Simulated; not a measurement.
Method: DFT PBE, scalar-relativistic, plane waves, PAW. Settings: cutoff 420 eV, Γ-centred meshes spaced at most about 0.3 Å⁻¹, and about 0.25 Å⁻¹ or finer for metals (2π included), Gaussian smearing. No spin polarisation.

Temperature and zero-point effects are left out.

Compare these two cells of Hg3IrN2, each relaxed at this level.

A. Space group Cmmm (No. 65), orthorhombic, a = 6.558 Å, b = 13.346 Å, c = 3.063 Å. Around Hg on a site of symmetry m2m lie 2 Hg at 3.06 Å, 3 Hg at 3.29–3.47 Å, 2 N at 3.43 Å and 2 Ir at 3.55 Å; around Hg on a site of symmetry mmm lie 2 N at 2.07 Å, 2 Hg at 3.06 Å and 2 Hg at 3.47 Å; around Ir lie 4 N at 1.95 Å, 2 Ir at 3.06 Å and 8 Hg at 3.55–3.62 Å; around N lie 2 Ir at 1.95 Å, 1 Hg at 2.07 Å, 1 N at 2.42 Å, 2 N at 3.06 Å and 2 Hg at 3.43 Å.

B. Space group P6/mmm (No. 191), hexagonal, a = 5.911 Å, c = 4.945 Å. Around Hg lie 4 Hg at 2.96 Å, 2 Ir at 2.96 Å and 4 N at 3.51 Å; Ir is surrounded by 2 N at 1.90 Å and 6 Hg at 2.96 Å; around N lie 1 N at 1.14 Å, 1 Ir at 1.90 Å, 1 Ir at 3.04 Å and 6 Hg at 3.51 Å.

Question: Which would you expect to be lower, and how large is the difference?

Answer: B is lower, by 0.39 eV/atom. A has space group Cmmm (No. 65), 22.3 Å³/atom and no gap on its mesh; B has space group P6/mmm (No. 191), 24.9 Å³/atom and no gap. Counting N atoms around Hg and Ir (those within 1.25 times the shortest such distance or 1.15 times the sum of covalent radii; a plus sign parts nearer from farther groups; the shortest distance is added where it is long for a bond; a slash parts the counts of unlike sites), A has Hg 2/2+2 from 3.4 Å, Ir 4 and B has Hg 4+4 from 3.5 Å, Ir 2. B holds N–N pairs (shortest 1.14 Å); in A the shortest N–N distance is 2.42 Å. Even the lower one lies +0.21 eV/atom against the reference forms of the elements (uncorrected), so neither is stable at this level. Both come from invented guesses. The lowest form computed isn't among them: it has space group P4/mmm (No. 123), 24.6 Å³/atom and lies 110 meV/atom below the best shown.

No dispersion correction is applied, so the spacing and binding between layers, chains or molecules are poorly described (Cmmm), and this can change margins and order among such cells. Spin–orbit coupling, which can matter for Hg and Ir, is left out. A magnetic state wasn't ruled out in cells without spin, among them Cmmm, P6/mmm. Cells relaxed within their symmetry can be saddle points. Some structure types and database cells were kept out of the candidates from the start, so a known form may be missing.
